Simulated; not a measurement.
# Relaxing NbRu3

Method: DFT PBE, scalar-relativistic, plane waves, PAW.

NbRu3 was placed on the BiF3 (D0_3) structure type (Fm-3m, No. 225), with Nb in place of Bi, Ru in place of F, at a guessed volume.

Input of the last, converged step (default PAW datasets):

```yaml
crystal:
  lattice:
    - [0.0, 3.1124614686, 3.1124614686]
    - [3.1124614686, 0.0, 3.1124614686]
    - [3.1124614686, 3.1124614686, 0.0]
  atoms:
    - { symbol: Nb, position: [0.0, 0.0, 0.0] }
    - { symbol: Ru, position: [0.5, 0.5, 0.5] }
    - { symbol: Ru, position: [0.25, 0.25, 0.25] }
    - { symbol: Ru, position: [0.75, 0.75, 0.75] }
basis:
  ecutwfc: 420
kpoints:
  mp_grid: { grid: [14, 14, 14] }
hamiltonian:
  xc: pbe
scf:
  occupations: { method: gaussian, width: 0.1 }
output:
  forces: true
  stress: true
  eigenvalues: true
relax:
  adjacent_minimum: "off"
  f_tol: 0.01
  max_steps: 80
  cell: { stress_tol: 0.05 }
```

Launched as:

```bash
dft run input.yaml --threads 1 --pin off --max-ram 2560MiB --backend cpu --events-out ev --progress --plain --runs-dir out
```

It took 28 s on 1 thread of Arm Neoverse V2 (shared host), peak memory 0.45 GiB.

End of the output:

```
SCF converged after 9 iterations
Free energy (F): -22187.435103 eV
Harris-Foulkes:  -22187.435103 eV  (|F-HF|=3.64e-12)
Internal energy: -22187.386538 eV  (E = F + TS)
E sigma→0 (E₀):  -22187.410821 eV
Entropy (-TS):   -0.048565 eV (-12.141 meV/atom)
Fermi energy:    21.322619 eV
--- Per-component energies (eV) ---
  E_band       = -288.932397
  E_kinetic    = 1937.344558
  E_local      = -4751.853063  (includes V_loc(G=0)·N_el)
  E_nonlocal   = 1150.782780
  E_hartree    = 1539.176366
  E_xc         = -746.406436
  E_vxc        = -929.485063  (∫ρ·V_xc dr)
  E_paw        = -13456.461599  (= ΣΔE_a)
  E_vpaw       = -774.073807  (= ΣTr[D̂ρ^β])
  E_aug_tail   = -0.000534  (compensation charges beyond the density's cutoff)
  E_ewald      = -7859.968610
  E_smearing   = -0.048565  (= −TS)
  E_closure    = 0.000000  (closes the sum)
  Σ components = -22187.435103   (vs F -22187.435103, Δ=0.00e0)
--- Forces (eV/Å), atoms counted from 1 ---
  atom   1  Nb     0.00000000     0.00000000     0.00000000
  atom   2  Ru     0.00000000     0.00000000     0.00000000
  atom   3  Ru     0.00000000     0.00000000     0.00000000
  atom   4  Ru     0.00000000     0.00000000     0.00000000
  max |Σ_I F_I| component: 4.63e-17 eV/Å
--- Stress (GPa, compression-positive) ---
        0.016696       0.000000       0.000000
        0.000000       0.016696       0.000000
        0.000000       0.000000       0.016696
  P = ⅓ Tr σ = 0.0167 GPa (0.167 kbar)
--- Relaxed structure (1 steps of the walk, 1 accepted, 1 SCFs on fresh bases) ---
  F+E_penalty+E_count = -22187.43510291 eV   max|allowed force component| = 1.619e-17 eV/Å   (the final SCF, on the basis selected at the relaxed cell)
  cell:  # Å, volume = 60.3034 Å³
    - [0.0, 3.112461, 3.112461]
    - [3.112461, 0.0, 3.112461]
    - [3.112461, 3.112461, 0.0]
  atoms:
    - { symbol: Nb, position: [0.0, 0.0, 0.0] }
    - { symbol: Ru, position: [0.500000, 0.500000, 0.500000] }
    - { symbol: Ru, position: [0.250000, 0.250000, 0.250000] }
    - { symbol: Ru, position: [0.750000, 0.750000, 0.750000] }
```

Total energies depend on the potentials used, so only differences within one code and one set of settings carry meaning.

The result has space group Fm-3m (No. 225). Around Nb lie 8 Ru at 2.70 Å and 6 Ru at 3.11 Å; Ru on Wyckoff site b (1 atom of the primitive cell) has 8 Ru at 2.70 Å and 6 Nb at 3.11 Å; Ru on Wyckoff site c (2 atoms of the primitive cell) is coordinated by 4 Nb at 2.70 Å, 4 Ru at 2.70 Å and 6 Ru at 3.11 Å.

Against the elements it lies at 0.24 eV/atom. Formation energies are uncorrected and refer to the elements' standard structures at the same level.

The k mesh leaves about 4 meV/atom of noise in metals.

A structure relaxed within its symmetry needn't be a true minimum.